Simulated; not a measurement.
Energy, volume and coordination in Sn₂TeAs₂

The calculation used an electronic-structure code, DFT PBE, scalar-relativistic, plane waves, PAW. Settings: cutoff 420 eV, Γ-centred meshes spaced at most about 0.3 Å⁻¹, and about 0.25 Å⁻¹ or finer for metals (2π included), Gaussian smearing. No spin polarisation.

Temperature and zero-point effects are left out. Rows are sorted by volume; energies count from the lowest form computed. Coordination counts As or Te atoms around Sn (for each partner element, those within 1.25 times its shortest distance or 1.15 times the sum of covalent radii, where it is the nearest in units of that sum or under 1.3; a plus sign parts groups by distance over the sum of covalent radii; a slash parts the counts of unlike sites). The table shows 5 of 11 forms computed.

| row | form | source | atoms | coordination | V (Å³/atom) | gap on mesh (eV) | ΔE (meV/atom) |
| --- | --- | --- | --- | --- | --- | --- | --- |
| 1 | P3m1 | invented | 5 | Sn 6 | 26.6 | 0 | ? |
| 2 | P-3m1 | invented | 5 | Sn 6+1 | 27.0 | 0 | 41 |
| 3 | C2/m | invented | 5 | Sn 5+1 | 27.5 | 0 | 34 |
| 4 | Amm2 | invented | 5 | Sn 5 | 29.0 | 0 | 0 |
| 5 | P4mm | invented | 5 | Sn 4/1+4 | 29.9 | 0 | 130 |

The cell of row 1:

```cif
data_structure
_symmetry_space_group_name_H-M 'P3m1'
_symmetry_Int_Tables_number 156
_cell_length_a 4.0913
_cell_length_b 4.0913
_cell_length_c 9.1753
_cell_angle_alpha 90.000
_cell_angle_beta 90.000
_cell_angle_gamma 120.000
_cell_volume 133.01
loop_
_atom_site_label
_atom_site_type_symbol
_atom_site_symmetry_multiplicity
_atom_site_Wyckoff_symbol
_atom_site_fract_x
_atom_site_fract_y
_atom_site_fract_z
_atom_site_occupancy
Sn1 Sn 1 a 0.00000 0.00000 0.20014 1
Sn2 Sn 1 b 0.33333 0.66667 0.82282 1
Te1 Te 1 a 0.00000 0.00000 0.61867 1
As1 As 1 b 0.33333 0.66667 0.35740 1
As2 As 1 c 0.66667 0.33333 0.00098 1
```

Question: Estimate the missing energy, and say where the row ranks.

Answer: 22 meV/atom, which puts it above row 4 and below row 3. Counting As or Te atoms around Sn, row 1 has Sn 6 and the lowest form (row 4) has Sn 5. The lowest form (row 4) holds As–As pairs (shortest 2.45 Å); in row 1 the shortest As–As distance is 4.03 Å.

An observed structure of this formula, if there is one, may be missing.

The k mesh leaves some 4 meV/atom of noise in the energy of each metallic cell. No dispersion correction is applied, so the spacing and binding between layers, chains or molecules are poorly described (P3m1, P4mm), and this can change margins and order among such cells. Spin–orbit coupling, which can matter for Te, is left out. The zero gap of P3m1, C2/m, P-3m1 may come from the functional, which often closes small gaps. Cells relaxed within their symmetry can be saddle points. Some structure types and database cells were kept out of the candidates from the start, so a known form may be missing.
